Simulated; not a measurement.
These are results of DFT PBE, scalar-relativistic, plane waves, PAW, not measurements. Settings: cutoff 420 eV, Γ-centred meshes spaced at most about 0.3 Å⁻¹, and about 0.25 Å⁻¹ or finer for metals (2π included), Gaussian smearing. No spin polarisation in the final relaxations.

These are static total energies at zero pressure. All come from trial cells, and lower structures may exist.

Problem. Order these relaxed structures of CaTl2Ge2 by energy, lowest first, with the energy over the lowest of them.
A.

```
CELL_PARAMETERS angstrom
-2.25760 2.25760 6.85849
2.25760 -2.25760 6.85849
2.25760 2.25760 -6.85849
ATOMIC_POSITIONS crystal
Ca 0.00000 0.00000 0.00000
Tl 0.75000 0.25000 0.50000
Tl 0.25000 0.75000 0.50000
Ge 0.58845 0.58845 0.00000
Ge 0.41155 0.41155 0.00000
```

B.

```
CELL_PARAMETERS angstrom
5.09443 0.00000 0.00000
-2.54721 4.41190 0.00000
0.00000 0.00000 12.36388
ATOMIC_POSITIONS crystal
Ca 0.00000 0.00000 0.51900
Ca 0.00000 0.00000 0.01900
Tl 0.33333 0.66667 0.15895
Tl 0.66667 0.33333 0.65895
Tl 0.33333 0.66667 0.83712
Tl 0.66667 0.33333 0.33712
Ge 0.33333 0.66667 0.39548
Ge 0.66667 0.33333 0.89548
Ge 0.00000 0.00000 0.27377
Ge 0.00000 0.00000 0.77377
```

C.

```
CELL_PARAMETERS angstrom
-2.62308 2.62308 5.11363
2.62308 -2.62308 5.11363
2.62308 2.62308 -5.11363
ATOMIC_POSITIONS crystal
Ca 0.00000 0.00000 0.00000
Tl 0.64145 0.64145 0.00000
Tl 0.35855 0.35855 0.00000
Ge 0.75000 0.25000 0.50000
Ge 0.25000 0.75000 0.50000
```

D.

```
CELL_PARAMETERS angstrom
4.66786 0.00000 0.00000
-2.33393 4.04248 0.00000
0.00000 0.00000 15.80421
ATOMIC_POSITIONS crystal
Ca 0.00000 0.00000 0.50000
Ca 0.00000 0.00000 0.00000
Tl 0.66667 0.33333 0.34782
Tl 0.33333 0.66667 0.84782
Tl 0.66667 0.33333 0.15218
Tl 0.33333 0.66667 0.65218
Ge 0.33333 0.66667 0.40971
Ge 0.66667 0.33333 0.90971
Ge 0.33333 0.66667 0.09029
Ge 0.66667 0.33333 0.59029
```

Solution. A (0 meV/atom), D (64 meV/atom), B (81 meV/atom), C (153 meV/atom). Forms: A I4/mmm; D P6_3/mmc; B P6_3mc; C I4/mmm. Counting Ge atoms around Ca and Tl (those within 1.25 times the shortest such distance or 1.15 times the sum of covalent radii; a plus sign parts nearer from farther groups; the shortest distance is added where it exceeds 1.18 times the sum of covalent radii; a slash parts the counts of unlike sites): A has Ca 8, Tl 4 from 3.2 Å; D has Ca 6, Tl 3; B has Ca 5, Tl 1+3/6; C has Ca 8 from 3.7 Å, Tl 4. A holds Ge–Ge pairs (shortest 2.43 Å) (bonds between like non-metal atoms; other contacts aren't counted).

Spin–orbit coupling, which can matter for Tl, is left out. Cells relaxed within their symmetry can be saddle points. Some types were kept out of the candidates beforehand, so the set may lack a known form.

Run times: 4 of the runs behind this (PBE cell relaxation; inputs of 5 to 10 atoms) took 3.6 to 13 min of wall time each, on one thread of Intel Xeon Platinum 8259CL (Skylake/Cascade Lake). Launch command: `dft run input.yaml --threads 1 --pin off --max-ram 2560MiB --backend cpu --events-out ev --progress --plain --runs-dir out`. The hosts were shared, so the times are rough. The program was a development build.
